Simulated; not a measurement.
## Structure relaxation of Cs₃Ti

Computed with an electronic-structure code, DFT r2SCAN, scalar-relativistic, plane waves, PAW. Cutoff 500 eV, Γ-centred k mesh, Gaussian smearing, no spin polarisation in the final step.

Cs₃Ti was placed on the ReO3 structure type (Pm-3m, No. 221), with Ti in place of Re, Cs in place of O, at a guessed volume.

```
Cs Ti
1.0
     5.75516    0.00000    0.00000
     0.00000    5.75516    0.00000
     0.00000    0.00000    5.75516
Cs Ti
3 1
Direct
  0.50000 0.00000 0.00000
  0.00000 0.50000 0.00000
  0.00000 0.00000 0.50000
  0.00000 0.00000 0.00000
```

Cell and atoms relax at zero pressure; the relaxation can't lower the symmetry of the start.

Formation energies are uncorrected and refer to the elements' standard structures at the same level.

Task: What does it relax into?

Result: It keeps Pm-3m (No. 221). The result has the ReO3 structure. Conventional cell: a = 7.716 Å. Around Cs lie 2 Ti at 3.86 Å; around Ti lie 6 Cs at 3.86 Å.

Space group Pm-3m (No. 221). a = 7.716 Å, b = 7.716 Å, c = 7.716 Å, α = 90.00°, β = 90.00°, γ = 90.00°
```csv
atom,site,symmetry,x,y,z
Cs,3d,4/mm.m,0.5000,0.0000,0.0000
Ti,1a,m-3m,0.0000,0.0000,0.0000
```

Task: What are its volume, energy, density and gap?

Result: The volume per atom is 114.84 Å³. The density is 1.61 g/cm³ and the energy over the elements is 1.38 eV/atom. The gap on the 6×6×6 mesh is 0 eV (a metal).

The final run used a 6×6×6 mesh on its 4-atom cell and 0.10 eV smearing. The k mesh leaves about 4 meV/atom of noise in metals. A structure relaxed within its symmetry needn't be a true minimum. The steps took of the order of 11 core-minutes in all.